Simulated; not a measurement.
HfNiP, a cell with some sites substituted

```yaml
crystal:
  lattice:
    - [-0.05766, 2.88671, 2.91363]
    - [2.95279, -0.07991, 2.93588]
    - [2.93065, 2.88682, -0.05776]
  atoms:
    - { symbol: Hf, position: [0.05726, 0.02462, 0.94729] }
    - { symbol: Ni, position: [0.53792, 0.42153, 0.50651] }
    - { symbol: P, position: [0.23923, 0.16773, 0.27996] }
```

Single point with r2SCAN, collinear spin. Cutoff 500 eV, PAW datasets, 5×5×5 (shifted by 0.5, 0.5, 0 steps) k mesh, fermi-dirac filling (width 0.0193 eV).

The state carries no moments; the state need not be the lowest.

(1) How is the charge shared?

(2) Is the cell too large or too small?

(3) Is it stable against the elements?

(4) Which atom feels the largest force, and which way?

(5) What happens at the Fermi level?

Origin: a cell with some sites substituted, so it need not be a known compound. Caveats: the k mesh is coarse if the cell is a metal; atoms or cell far from equilibrium.

## Answers

(1) Bader charges in e: Hf +1.58, Ni -0.26, P -1.33. In the mean Hf gives up most and P takes most.

(2) The pressure is 3.1 GPa (compression positive), so with the atoms held at these fractions the cell would first expand; the forces are large, so a full relaxation may end otherwise. The principal stresses -18.0, -5.1, 32.4 GPa differ, so its shape would change too.

(3) -0.17 eV an atom against the elements' usual phases (free molecules for gases, crystals otherwise, with no correction for O₂ or N₂), so it is bound against them; other compounds may still compete. Relaxing would lower it.

(4) The largest is on Hf1: 4.04 eV/Å, components (-0.97, -0.83, -3.83). It makes 133° with the line to a nearest neighbour, P3 at 2.23 Å.

(5) It is a metal, with about 2 states/eV a cell as the mean within 0.25 eV of the Fermi level, mostly Hf d (54 %) and Ni d (26 %).

The run behind this (3 atoms in its input) took 4.4 min of wall time on one thread (processor not recorded). The program was a development build.
